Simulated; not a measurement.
## GaSb₃: start and end of a relaxation

The guess for GaSb₃ was proposed by analogy with related compounds (Im-3, No. 204). Its size is a guess.

start.cif

```cif
data_structure
_symmetry_space_group_name_H-M 'Im-3'
_symmetry_Int_Tables_number 204
_cell_length_a 9.3900
_cell_length_b 9.3900
_cell_length_c 9.3900
_cell_angle_alpha 90.000
_cell_angle_beta 90.000
_cell_angle_gamma 90.000
_cell_volume 827.94
loop_
_atom_site_label
_atom_site_type_symbol
_atom_site_symmetry_multiplicity
_atom_site_Wyckoff_symbol
_atom_site_fract_x
_atom_site_fract_y
_atom_site_fract_z
_atom_site_occupancy
Ga1 Ga 8 c 0.75000 0.25000 0.25000 1
Sb1 Sb 24 g 0.00000 0.33500 0.15800 1
```

Level of theory: DFT PBE, scalar-relativistic, plane waves, PAW. Cutoff 420 eV, Gaussian smearing, Γ-centred meshes. Cell and atoms relax first on a coarse mesh, the cell is then made exact in the group found at 0.06 to 0.08 Å, and last on a converged mesh; the steps can't lower the symmetry of their start. No spin polarisation.

end.cif

```cif
data_structure
_symmetry_space_group_name_H-M 'Im-3'
_symmetry_Int_Tables_number 204
_cell_length_a 9.9482
_cell_length_b 9.9482
_cell_length_c 9.9482
_cell_angle_alpha 90.000
_cell_angle_beta 90.000
_cell_angle_gamma 90.000
_cell_volume 984.53
loop_
_atom_site_label
_atom_site_type_symbol
_atom_site_symmetry_multiplicity
_atom_site_Wyckoff_symbol
_atom_site_fract_x
_atom_site_fract_y
_atom_site_fract_z
_atom_site_occupancy
Ga1 Ga 8 c 0.75000 0.25000 0.25000 1
Sb1 Sb 24 g 0.00000 0.35095 0.14606 1
```

The symmetry stays Im-3 (No. 204). The volume per atom grows by 18.9 %, from 25.9 to 30.8 Å³. The shortest distance goes from 2.63 Å (Ga–Sb) to 2.87 Å (Ga–Sb).

* Volume per atom: 30.77 Å³
* Density: 5.87 g/cm³
* Energy over the elements: +0.12 eV/atom
* Gap on the 6×6×6 mesh of the 16-atom cell: 0 eV (a metal)

The zero of energy is the elements' standard structures at the same level; no fitted shifts are applied. It can't be a ground state, since the elements alone are lower.

The last run used Gaussian smearing of 0.10 eV. These runs have no spin–orbit coupling, which can matter for Sb. Symmetry constrained the relaxation, so the result can be a saddle point. Another cell of the same search, in P3m1, lies 137 meV/atom lower, so this cell isn't the stable form at this level.

Timing: 3 of the runs behind this (PBE cell relaxation; inputs of 8 to 16 atoms) took 55 s to 3.3 min of wall time each, on one thread of Intel Xeon 6975P-C (Granite Rapids). Launch command: `dft run input.yaml --threads 1 --pin off --max-ram 2560MiB --backend cpu --events-out ev --progress --plain --runs-dir out`. The hosts were shared, so the times are rough. The program was a development build.
